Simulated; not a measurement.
Start of a relaxation of MoWSe₄:

```cif
data_structure
_symmetry_space_group_name_H-M 'Pmm2'
_symmetry_Int_Tables_number 25
_cell_length_a 2.5742
_cell_length_b 12.9243
_cell_length_c 4.4587
_cell_angle_alpha 90.000
_cell_angle_beta 90.000
_cell_angle_gamma 90.000
_cell_volume 148.34
loop_
_atom_site_label
_atom_site_type_symbol
_atom_site_symmetry_multiplicity
_atom_site_Wyckoff_symbol
_atom_site_fract_x
_atom_site_fract_y
_atom_site_fract_z
_atom_site_occupancy
Mo1 Mo 1 c 0.50000 0.00000 0.50000 1
W1 W 1 a 0.00000 0.00000 0.00000 1
Se1 Se 2 g 0.00000 0.09979 0.66667 1
Se2 Se 2 h 0.50000 0.09979 0.16667 1
```

The calculation used DFT PBE, scalar-relativistic, plane waves, PAW. Cutoff 420 eV, Gaussian smearing, Γ-centred meshes. Cell and atoms relax first on a coarse mesh and then on a converged one. In between, the cell is made exact in the group found at 0.06 Å. The steps can't lower the symmetry of their start. Collinear spin, starting moments Mo 1.0 μB; they died out on the coarse mesh, so the last step has no spin.

A guess keeps its type if space group and coordination stay and the shape of the cell changes little (axis ratios within about 15 %, angles within 6°); the volume may change.

**Question.** Does this structure survive the relaxation?

**Answer.** It doesn't keep its type. The symmetry stays Pmm2 (No. 25). The volume per atom grows by 5.1 %, from 24.7 to 26.0 Å³. The shortest distance goes from 1.97 Å (Mo–Se and W–Se) to 2.54 Å (W–Se). Counting neighbours within 15 % of an atom's shortest distance, the start has Mo 6, Se 3, W 6 and the end Mo 6, Se 3, W 6. In detail, at the end Mo is surrounded by 6 Se at 2.54–2.55 Å, 4 W at 3.31–3.33 Å and 2 Mo at 3.32 Å; around W lie 6 Se at 2.54–2.55 Å, 4 Mo at 3.31–3.33 Å and 2 W at 3.32 Å; around Se on its first site lie 1 W at 2.54 Å and 2 Mo at 2.54 Å; 1 more site not described.

```
Mo W Se
1.0
     3.32127    0.00000    0.00000
     0.00000    8.15503    0.00000
     0.00000    0.00000    5.75391
Mo W Se
1 1 4
Cartesian
  1.6606 0.0000 2.8821
  0.0000 0.0000 5.7482
  0.0000 1.6733 3.8356
  1.6606 1.6721 0.9596
  0.0000 6.4817 3.8356
  1.6606 6.4829 0.9596
```

Formation energies are uncorrected and refer to the elements' standard structures at the same level.

**Question.** At what energy does it end?

**Answer.** −0.623 eV/atom. A negative formation energy is needed for stability but isn't enough: competing phases decide.

The last run used an 8×4×6 mesh (in the run's order of axes) for its 6-atom cell and Gaussian smearing of 0.02 eV. No dispersion correction is applied, so the spacing and binding between layers, chains or molecules are poorly described. These runs have no spin–orbit coupling, which can matter for W. The reference form of Se is held partly by dispersion forces, which this level lacks. Symmetry constrained the relaxation, so the result can be a saddle point.

Wall-clock times with 6 atoms in the input, where recorded: PBE single point, 2.4 min; PBE cell relaxation (2 runs), 15 to 35 min each. They ran on one thread of Intel Xeon at 2.5 GHz (Skylake/Cascade Lake). Launch command: `dft run input.yaml --threads 1 --pin off --max-ram 2560MiB --backend cpu --events-out ev --progress --plain --runs-dir out`. This isn't a like-for-like benchmark. The hosts were shared with other jobs. The program was a development build.
